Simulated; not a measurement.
## What DFT gives for InFeP

```
Fe In P
1.0
     6.34232   -0.03236    0.08341
    -0.01980    3.94067   -0.03265
     0.09521   -0.06092    7.24750
Fe In P
4 4 4
Direct
  0.14691 0.25894 0.56703
  0.36892 0.73326 0.07602
  0.65698 0.26869 0.93618
  0.87046 0.73696 0.43664
  0.03668 0.27283 0.18141
  0.47555 0.75834 0.67420
  0.52422 0.23982 0.31639
  0.97893 0.75294 0.82588
  0.75554 0.27011 0.62181
  0.72962 0.73888 0.11421
  0.26449 0.25649 0.85794
  0.23127 0.75402 0.37597
```

The numbers come from plane-wave PAW DFT: r2SCAN, no spin polarisation, 500 eV, 3×5×3 (shifted by 0.5, 0.5, 0.5 steps) k points, fermi-dirac occupations (width 0.1 eV). Nothing was relaxed.

Task: Which element gives electrons and which takes them?

Result: Bader charges in e: In +0.73 to +0.79, Fe +0.20, P -0.96. In the mean In gives up most and P takes most.

Task: Which atom feels the largest force, and which way?

Result: The largest is on P9: 2.70 eV/Å, components (2.64, -0.39, -0.41). It makes 113° with the line to a nearest neighbour, Fe3 at 2.35 Å.

Task: Is it stable against the elements?

Result: 0.35 eV an atom against the elements' usual phases (free molecules for gases, crystals otherwise, with no correction for O₂ or N₂), so at this geometry it isn't bound against them. Relaxing would lower it.

Task: What does the stress say?

Result: The pressure is -3.0 GPa (compression positive), so with the atoms held at these fractions the cell would first shrink; the forces are large, so a full relaxation may end otherwise. The principal stresses -7.4, -1.8, 0.1 GPa differ, so its shape would change too.

Task: What happens at the Fermi level?

Result: It is a metal, with about 8.7 states/eV a cell as the mean within 0.25 eV of the Fermi level, mostly Fe d (73 %).

Origin: a cell with some sites substituted, so it need not be a known compound. Caveats: no spin polarisation, so a magnetic state may lie lower; the k mesh is coarse if the cell is a metal; atoms or cell far from equilibrium.

Timing: the run behind this (12 atoms in its input) took 2.3 min on 2 threads (processor not recorded). The program was a development build.
